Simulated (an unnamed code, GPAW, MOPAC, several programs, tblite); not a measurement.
**What each method gives for BSe (GaSe-type monolayer)**

BSe as a GaSe-type monolayer, relaxed with r2SCAN in the unnamed code, was computed with several methods. In-plane lattice: a = 3.243 Å, b = 3.243 Å, γ = 120.0°; thickness between the outer nuclei 3.58 Å. Around B lie 1 B at 1.71 Å and 3 Se at 2.09 Å; around Se lie 3 B at 2.09 Å. The structure was generated, not taken from experiment, and needn't be the ground state; spin polarisation is off.

```yaml
crystal:
  lattice:
    - [3.24309, 0.00000, 0.00000]
    - [-1.62154, 2.80859, 0.00000]
    - [0.00000, 0.00000, 30.51009]
  atoms:
    - { symbol: B, position: [0.33333, 0.66667, 0.38857] }
    - { symbol: B, position: [0.33333, 0.66667, 0.33250] }
    - { symbol: Se, position: [0.66667, 0.33333, 0.41924] }
    - { symbol: Se, position: [0.66667, 0.33333, 0.30183] }
```
Periodic in the plane only; c spans the vacuum.

Gaps and times are for a single point on this cell. Times are rough, from shared hosts (Arm Neoverse V1), and each method has its own mesh and cell size. PM6 (MOPAC): levels, charges or heat of formation failed a check of plausibility, so no values are given. PM6 (MOPAC), PM7 (MOPAC), GFN1-xTB (tblite), GFN2-xTB (tblite) treat a cluster of cells at its zone centre, which samples few k points: where these miss a band edge, the gap comes out too large for that reason alone. Gaps from k meshes are read at a limited set of points (mesh, symmetry points, PBE's band edges), so each method's own least gap may be somewhat smaller. xTB and the PM methods were fitted mostly to molecules, and can miss a solid's gap by electronvolts. Minimal bases can be far off for gaps. GLLB-SC's gap includes the derivative discontinuity. d marks a direct gap, i an indirect one (no mark: not told apart), a dash a value that wasn't computed or didn't pass its checks.

```
                              method              kind  gap (eV)  atoms computed  processor time
                         PM7 (MOPAC)    semi-empirical      5.12              36
                   GFN1-xTB (tblite)     tight binding      2.85              36
                   GFN2-xTB (tblite)     tight binding      2.78              36
                         PM6 (MOPAC)    semi-empirical         –              36
light PBE (260 eV and a coarse mesh)  light plane-wave    2.67 i               4           4.6 s
              PBE/single zeta (GPAW)       small basis    3.13 i               4
                                 PBE         semilocal    2.66 i               4            17 s
                              r2SCAN         semilocal    2.99 i               4            40 s
                      GLLB-SC (GPAW)   model potential      3.82               4
```

Against r2SCAN (2.99 eV) and with closed or daggered gaps left aside, the nearest gap at the points sampled is that of GFN1-xTB (tblite) (-0.14 eV) and the farthest that of PM7 (MOPAC) (+2.13 eV). r2SCAN is only a yardstick of convenience: semilocal gaps usually lie below measured ones, which GLLB-SC and hybrids aim to mend.

Spin-orbit coupling is left out.
